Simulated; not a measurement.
# Charge transition levels of Li started on a Zr site in cubic perovskite BaZrO3

Supercell of 40 atoms (a = 8.362 Å, b = 8.362 Å, c = 8.362 Å, α = 90.00°, β = 90.00°, γ = 90.00°), the single k point (¼, ¼, ¼) without its symmetry partners, the program with PAW and plane waves, without spin–orbit coupling. Each charge state was relaxed with PBEsol; other functionals are single points on PBEsol atoms; where several starts ran, each row takes the lowest. The valence top and gap of the host come from its small cell on a dense mesh, with the band extrema sought between the mesh points, lined up by the mean potential. Energies hold the monopole and alignment terms (assumed dielectric constant 40) and put the Fermi level at the host's valence top.

PBEsol (host gap 3.17 eV):

```
charge  energy less that of q = 0 (eV)  moment (μB)  nearest atoms to the placed atom or the middle of the vacant sites (Å)
    0*                           0.000          3.0                          O 2.14, O 2.14, O 2.14, O 2.14, O 2.14, O 2.14
   −1*                          -0.384          2.0                          O 2.14, O 2.14, O 2.14, O 2.15, O 2.15, O 2.15
   −2*                          -0.488          1.0                          O 2.14, O 2.15, O 2.15, O 2.15, O 2.15, O 2.15
    −3                          -0.749  0 (no spin)                          O 2.16, O 2.16, O 2.16, O 2.16, O 2.16, O 2.16
```

Problem. Where do the PBEsol transition levels lie? A level (q/q′) is [E(q′) − E(q)]/(q − q′).

Solution. Among the charges computed, from the valence top: (0/−1) at -0.38 eV (with a starred state), below the gap; (−1/−3) at -0.18 eV (with a starred state), below the gap.

Problem. With a host gap of 4.74 eV, estimate where HSE06 puts the levels of the charges −2, −3.

Solution. Among the charges computed, from the valence top: (−2/−3) at 0.23 eV.

HSE06 (host gap 4.74 eV):

```
charge  energy less that of q = −2 (eV)  moment (μB)  nearest atoms to the placed atom or the middle of the vacant sites (Å)
    −2                            0.000          1.0                          O 2.14, O 2.15, O 2.15, O 2.15, O 2.15, O 2.15
    −3                            0.234  0 (no spin)                          O 2.16, O 2.16, O 2.16, O 2.16, O 2.16, O 2.16
```

Problem. By HSE06 the formation energies against the elements at the valence top are 13.75 eV (q = −2), 13.99 eV (q = −3). Which of these states is stable with the Fermi level 2.37 eV above the valence top?

Solution. E(q) + q·E_F gives 9.01 eV (q = −2), 6.88 eV (q = −3), so q = −3 (charges beyond the list could lie lower).

* the charge sits partly or wholly in a band of the host, so this cell can't place a level with this state, and a match or miss with it says little.

A level within a few tenths of an eV of an edge may be shallow, or near the edge only because that functional's gap is too small. A cell of this size at one k point can't place a shallow carrier.

Semilocal functionals tend to spread a hole or an electron that a hybrid traps, and a hybrid on PBEsol atoms lacks the distortion that traps it.

The alignment term reaches 0.45 eV here, and the levels are uncertain by a good part of that.

The ideal cubic host may itself distort around the defect, which enters these energies.

By PBEsol the host's top filled band at this k point lies 0.17 eV below the valence top and its lowest empty band 0.67 eV above the conduction edge. A charge in those bands shifts the levels by as much, and the point-charge term doesn't apply to it.

A level outside the gap means that one of its two charge states isn't stable for a Fermi level in the gap, in this cell.

Lithium brings one valence electron where zirconium brings four, so Li on this site should act as a triple acceptor, with the fully ionised state −3 leaving the oxygen 2p shell filled. The HSE06 energies fit this picture: with the Fermi level at 2.37 eV, −3 lies well below −2, the only other charge compared. The states with fewer electrons hold holes that probably have mainly O 2p character, since Li⁺ has a closed 1s shell and no valence level near the top of the oxygen band. Li therefore acts chiefly through its missing nuclear charge, which repels electrons relative to Zr⁴⁺ and can raise nearby oxygen states.

The HSE06 level at 0.23 eV is too close to the band edge to tell a bound hole from a valence-band one, and the PBEsol levels don't settle the order of ionisation. The large formation energies refer to the elements, including metallic Zr, so they don't measure how readily Li enters this site under oxide growth conditions.

Wall-clock times: PBEsol single point (7 runs), 0.3 to 9.9 s each on 2 to 8 threads, plus one NVIDIA GB300 GPU for one of the runs; PBEsol relaxation (4 runs, 40 atoms), 8.3 to 95 s each on 7 to 8 threads, plus one NVIDIA GB200 GPU for 2 of the runs; HSE06 single point (9 runs), 3.9 s to 14 min each on 2 to 8 threads, plus one NVIDIA GB200 or GB300 GPU for 2 of the runs. They ran on 2 to 8 threads of Arm Neoverse V2 (where recorded), plus one NVIDIA GB200 or GB300 GPU for 5 of the runs. Each time covers all that its run computed. Some machines were shared with other jobs. The program was a development build.
